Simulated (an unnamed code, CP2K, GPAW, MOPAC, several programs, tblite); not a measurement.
# SrTe (zincblende) from semi-empirical methods to plane-wave DFT

SrTe built on the zincblende prototype, relaxed with r2SCAN in the unnamed code, was computed with several methods. Space group F-43m (No. 216), cubic; a = 7.450 Å in the conventional setting, 51.68 Å³ an atom. Sr has 4 Te at 3.23 Å; Te has 4 Sr at 3.23 Å. No spin polarisation and no zero-point or thermal motion; the cell was built from a prototype and may be hypothetical.

```yaml
crystal:
  lattice:
    - [0.00000, 3.72483, 3.72483]
    - [3.72483, 0.00000, 3.72483]
    - [3.72483, 3.72483, 0.00000]
  atoms:
    - { symbol: Sr, position: [0.00000, 0.00000, 0.00000] }
    - { symbol: Te, position: [0.25000, 0.25000, 0.25000] }
```

Gaps and times are for a single point on this cell; volume and bulk modulus come from each method's own relaxation or energy curve at fixed shape. Times are rough, from shared hosts (Arm Neoverse N1), and each method has its own mesh and cell size. A dagger marks a closed or tiny gap in a crystal that DFT finds insulating: a failure of the method or a wrong SCF state. PM6 (MOPAC) and GFN1-xTB (tblite): levels, charges or heat of formation failed a check of plausibility, so no values are given. A star marks a curve whose lowest point is an end point. PM6 (MOPAC), PM7 (MOPAC), GFN1-xTB (tblite), GFN2-xTB (tblite) treat a cluster of cells at its zone centre, which samples few k points: where these miss a band edge, the gap comes out too large for that reason alone. Gaps from k meshes are read at a limited set of points (mesh, symmetry points, PBE's band edges), so each method's own least gap may be somewhat smaller. xTB and the PM methods were fitted mostly to molecules, and can miss a solid's gap by electronvolts. Minimal bases can be far off for gaps. GLLB-SC's gap includes the derivative discontinuity. d marks a direct gap, i an indirect one (no mark: not told apart), a dash a value that wasn't computed or didn't pass its checks.

```csv
method,kind,gap (eV),own volume (Å³/atom),bulk modulus (GPa),atoms computed,processor time
light PBE (260 eV and a coarse mesh),light plane-wave,2.74 i,–,–,2,1.4 s
PM6 (MOPAC),semi-empirical,–,–,–,64,–
PM7 (MOPAC),semi-empirical,7.98,–,–,64,–
PBE,semilocal,2.77 i,52.04,21,2,7.4 s
GFN1-xTB (tblite),tight binding,–,–,–,64,–
PBE/SZV (CP2K),small basis,1.20 d,56.88*,18*,2,–
GFN2-xTB (tblite),tight binding,0.24†,50.12,14,64,–
PBE/single zeta (GPAW),small basis,2.83 i,–,–,2,–
PBE/DZVP (CP2K),small basis,2.82 i,52.25,21,2,–
r2SCAN,semilocal,3.23 i,51.68,23,2,17 s
GLLB-SC (GPAW),model potential,5.61,–,–,2,–
```

Against r2SCAN (3.23 eV) and with closed or daggered gaps left aside, the nearest gap at the points sampled is that of PBE/single zeta (GPAW) (-0.40 eV) and the farthest that of PM7 (MOPAC) (+4.75 eV). r2SCAN is only a yardstick of convenience: semilocal gaps usually lie below measured ones, which GLLB-SC and hybrids aim to mend.

Volumes against r2SCAN's: PBE +0.7 %, GFN2-xTB (tblite) -3.0 %, PBE/DZVP (CP2K) +1.1 %.

No spin-orbit coupling is included; it can move band edges with weight on the heavy atoms by tenths of an eV.
